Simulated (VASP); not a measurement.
Set up this calculation in VASP 6.6.1, as the native input.

```
Task                   : work function
Functional             : PBE
Potentials or basis    : VASP PAW PBE potentials, release 64 (Mg, Si)
Cutoff                 : 520 eV
k mesh                 : 7 × 7 × 1
Occupations            : gaussian, width 0.03 eV
Spin                   : no spin polarisation
Dipole correction      : yes
Further INCAR settings : ALGO = Normal; EDIFF = 1e-06
```

The structure of Mg2Si lies in POSCAR:

```
Mg2Si
1.0
    4.4967607000      0.0000000000      0.0000000000
   -2.2483804000      3.8943090000      0.0000000000
    0.0000000000      0.0000000000     30.5221313800
Mg Si
10 5
Direct
    0.0000000000      0.0000000000      0.2293417800
    0.3333330000      0.6666670000      0.2894876900
    0.6666670000      0.3333330000      0.3496335900
    0.0000000000      0.0000000000      0.4097795000
    0.3333330000      0.6666670000      0.4699254000
    0.6666670000      0.3333330000      0.5300713100
    0.0000000000      0.0000000000      0.5902205000
    0.3333330000      0.6666670000      0.6503664100
    0.6666670000      0.3333330000      0.7105123100
    1.0000000000      1.0000000000      0.7706582200
    0.6666670000      0.3333330000      0.2594130900
    0.3333330000      0.6666670000      0.3797081900
    0.0000000000      0.0000000000      0.5000000000
    0.6666670000      0.3333330000      0.6202918100
    0.3333330000      0.6666670000      0.7405836200
```

The cell was built by a generator and needn't be a form met in nature.

The input as run:

INCAR

```
SYSTEM = Mg2Si
  PREC = Accurate
  ENCUT = 520
  EDIFF = 1E-6
  ISMEAR = 0
  SIGMA = 0.03
  LREAL = .FALSE.
  LASPH = .TRUE.
  NELM = 80
  ALGO = Normal
  ISIF = 2
  LWAVE = .FALSE.
  LCHARG = .TRUE.
  LDIPOL = .TRUE.
  IDIPOL = 3
  DIPOL = 0.5 0.5 0.500
  GGA = PE
  LVHAR = .TRUE.
  LVACPOTAV = .TRUE.
  KPAR = 4
```

KPOINTS

```
Automatic mesh
0
G
  7 7 1
  0 0 0
```

Potentials or basis: VASP PAW PBE potentials, release 64 (Mg, Si).

Launch:

```bash
$ cat potpaw_PBE.64/Mg/POTCAR potpaw_PBE.64/Si/POTCAR > POTCAR
$ mpirun -np 4 vasp_std > vasp.out
```

It gave:

```
Largest force                          : 0.561 eV/Å
Band gap on the k mesh                 : 0.45 eV, indirect (least direct gap 1.05 eV)
Ionisation potential of the upper face : 2.93 eV
```

Wall time 3.2 min on 4 MPI ranks on AMD EPYC 7R13 Processor (Zen 3), with other jobs on the host, peak memory 0.67 GiB a rank.
